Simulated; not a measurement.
A plane-wave DFT run (scalar-relativistic PAW potentials unless the input names others): input and command.

```yaml
crystal:
  lattice:
    - [5.0935482568, 0.0, 0.0]
    - [0.0, 3.5996159645, 0.0]
    - [0.0, 0.0, 26.7630458288]
  atoms:
    - { symbol: Hg, position: [0.0, 0.5, 0.2720186523] }
    - { symbol: La, position: [0.5, 0.0, 0.3370589034] }
    - { symbol: Hg, position: [0.0, 0.5, 0.3886679095] }
    - { symbol: Hg, position: [0.5, 0.5, 0.44504891] }
    - { symbol: La, position: [0.0, 0.0, 0.5000000107] }
    - { symbol: Hg, position: [0.5, 0.5, 0.5549510898] }
    - { symbol: Hg, position: [0.0, 0.5, 0.6113320815] }
    - { symbol: La, position: [0.5, 0.0, 0.6629410963] }
    - { symbol: Hg, position: [0.0, 0.5, 0.7279813467] }
  symmetry: { detect: false }
basis:
  ecutwfc: 420
kpoints:
  mp_grid: { grid: [7, 10, 1] }
hamiltonian:
  xc: pbe
scf:
  occupations: { method: gaussian, width: 0.1 }
output:
  forces: true
  eigenvalues: true
efield:
  axis: 3
  dipole_correction: true
  ramp_width: 0.04
```

```bash
dft run input.yaml --threads 2 --pin off --max-ram 5632MiB --backend cpu --events-out ev --progress --plain --runs-dir out
```

Abridged log:
```
Basis set: ecut = 420 eV, 9561 PW (Γ), exchange–correlation on 72×50×360 points (8 copies of the dense FFT grid, shifted against one another)
Bands: 92, of which v1, the nominal top of the filled ones, is band 77 counted from 1 (76 counted from 0)
Symmetry: 1 space group operations
k-points: 36 of 70 (time reversal used)
SCF iter   1: F=—  HF=-101633.770369 eV  |F-HF|=—  |Δ(HF+E_count)|=         —  Δρ=4.62e-3  dr2=2.32e0  ethr=1.77e-3  p= 0.000 e·Å  D=-3.16e-9 V/Å  ΔV_dip=0.00 eV  dr2_dipole=6.87e-8  V_vac-E_F(+/−)=3.77/3.77 eV  ⟨swp⟩=9.2  Hψ=14153  notcnv=0
efield: sawtooth ramp at fractional position 0.9800 (placed from the atoms, in the widest stretch of the axis that holds none; the zero of the levels goes with the place), width 0.0400; the density the first Hamiltonian is built on has a dipole p =  0.000 e·Å; the dipole correction subtracts the counter field D = -3.16e-9 V/Å, which shifts the + side's vacuum level by +0.00 eV against the − side's; the planar-averaged density in the ramp window peaks in size at 8.7e-6 e/Å³
SCF iter   2: F=—  HF=-101633.672808 eV  |F-HF|=—  |Δ(HF+E_count)|=   9.76e-2  Δρ=2.05e-3  dr2=3.76e-2  ethr=1.52e-3  p=0.000 e·Å  D=3.02e-6 V/Å  ΔV_dip= 0.00 eV  dr2_dipole=1.69e-7  V_vac-E_F(+/−)=4.10/4.10 eV  ⟨swp⟩=3.1  Hψ=4302  notcnv=0  defer=246
SCF iter   3: F=—  HF=-101633.669656 eV  |F-HF|=—  |Δ(HF+E_count)|=   3.15e-3  Δρ=7.63e-4  dr2=4.86e-3  ethr=2.46e-5  p= 0.000 e·Å  D=-8.01e-7 V/Å  ΔV_dip=0.00 eV  dr2_dipole=7.26e-9  V_vac-E_F(+/−)=4.13/4.13 eV  ⟨swp⟩=3.0  Hψ=5865  notcnv=0  defer=246
SCF iter   4: F=—  HF=-101633.668996 eV  |F-HF|=—  |Δ(HF+E_count)|=   6.60e-4  Δρ=2.66e-4  dr2=7.21e-4  ethr=3.18e-6  p= 0.000 e·Å  D=-2.36e-7 V/Å  ΔV_dip=0.00 eV  dr2_dipole=4.86e-10  V_vac-E_F(+/−)=4.14/4.14 eV  ⟨swp⟩=2.2  Hψ=5678  notcnv=0  defer=246
SCF iter   5: F=—  HF=-101633.668967 eV  |F-HF|=—  |Δ(HF+E_count)|=   2.93e-5  Δρ=1.55e-4  dr2=1.66e-4  ethr=4.71e-7  p= 0.000 e·Å  D=-5.95e-8 V/Å  ΔV_dip=0.00 eV  dr2_dipole=1.16e-10  V_vac-E_F(+/−)=4.14/4.14 eV  ⟨swp⟩=2.0  Hψ=5409  notcnv=0  defer=246
SCF iter   6: F=—  HF=-101633.668948 eV  |F-HF|=—  |Δ(HF+E_count)|=   1.87e-5  Δρ=3.26e-5  dr2=2.82e-5  ethr=1.09e-7  p= 0.000 e·Å  D=-8.58e-9 V/Å  ΔV_dip=0.00 eV  dr2_dipole=1.74e-11  V_vac-E_F(+/−)=4.15/4.15 eV  ⟨swp⟩=2.0  Hψ=5222  notcnv=0  defer=246
SCF iter   7: F=—  HF=-101633.668707 eV  |F-HF|=—  |Δ(HF+E_count)|=   2.41e-4  Δρ=1.35e-5  dr2=9.47e-7  ethr=1.85e-8  p= 0.000 e·Å  D=-4.39e-8 V/Å  ΔV_dip=0.00 eV  dr2_dipole=3.93e-12  V_vac-E_F(+/−)=4.15/4.15 eV  ⟨swp⟩=2.5  Hψ=4963  notcnv=0  defer=234
SCF iter   8: F=—  HF=-101633.668708 eV  |F-HF|=—  |Δ(HF+E_count)|=   5.20e-7  Δρ=3.96e-6  dr2=1.45e-7  ethr=6.54e-11  p= 0.000 e·Å  D=-2.87e-8 V/Å  ΔV_dip=0.00 eV  dr2_dipole=2.79e-13  V_vac-E_F(+/−)=4.15/4.15 eV  ⟨swp⟩=16.8  Hψ=21188  notcnv=0
SCF iter   9: F=-101633.668708 eV  HF=-101633.668708 eV  |F-HF|=9.05e-9  |Δ(HF+E_count)|=   5.93e-8  Δρ=1.16e-6  dr2=9.68e-9  ethr=6.54e-11  p= 0.000 e·Å  D=-1.43e-8 V/Å  ΔV_dip=0.00 eV  dr2_dipole=5.64e-14  V_vac-E_F(+/−)=4.15/4.15 eV  ⟨swp⟩=5.3  Hψ=12156  notcnv=0
SCF 1 converged in 9 iterations: F = -101633.668708 eV  dr2 = 9.68e-9
SCF converged after 9 iterations
Free energy (F): -101633.668708 eV
Harris-Foulkes:  -101633.668708 eV  (|F-HF|=9.05e-9)
Internal energy: -101633.629138 eV  (E = F + TS)
E sigma→0 (E₀):  -101633.648923 eV
Entropy (-TS):   -0.039570 eV (-4.397 meV/atom)
Fermi energy:    4.980076 eV
Dipole field:    D = 0.000000 V/Å  (p = 0.000001 e·Å, saw-weighted, corrected)
Work function:   Φ+ = 4.1479 eV   Φ− = 4.1479 eV
Levels:          The Fermi level and band energies are counted from a zero that moves with the ramp; work functions are not
--- Forces (eV/Å), atoms counted from 1 ---
  atom   1  Hg    -0.00000001    -0.00000002     0.00126910
  atom   2  La     0.00000023     0.00000001     0.00127311
  atom   3  Hg    -0.00000010    -0.00000002    -0.00117519
  atom   4  Hg     0.00000000     0.00000007     0.00117185
  atom   5  La     0.00000004     0.00000003    -0.00000092
  atom   6  Hg     0.00000000    -0.00000005    -0.00117201
  atom   7  Hg     0.00000008     0.00000005     0.00117655
  atom   8  La    -0.00000017     0.00000004    -0.00127307
  atom   9  Hg     0.00000000     0.00000002    -0.00126937
```

Apart from outputs and empty bands, the input differs from a reference run on usual settings in crystal.symmetry: left out → {"detect": false}. The reference, at the same geometry (not necessarily relaxed), gave largest force 0.001 eV/Å, no gap on the mesh. This run converged in 9 SCF iterations with the reference's energy to 0.01 meV/atom, largest force 0.001 eV/Å, no gap on the mesh.

Spin-orbit coupling is left out, which matters for the bands of heavy elements. The AlB2 structure is a prototype's; whether LaHg2 takes it wasn't checked.

Time: 86 s on 2 threads of Arm Neoverse V2 (shared host), peak memory 1.5 GiB.
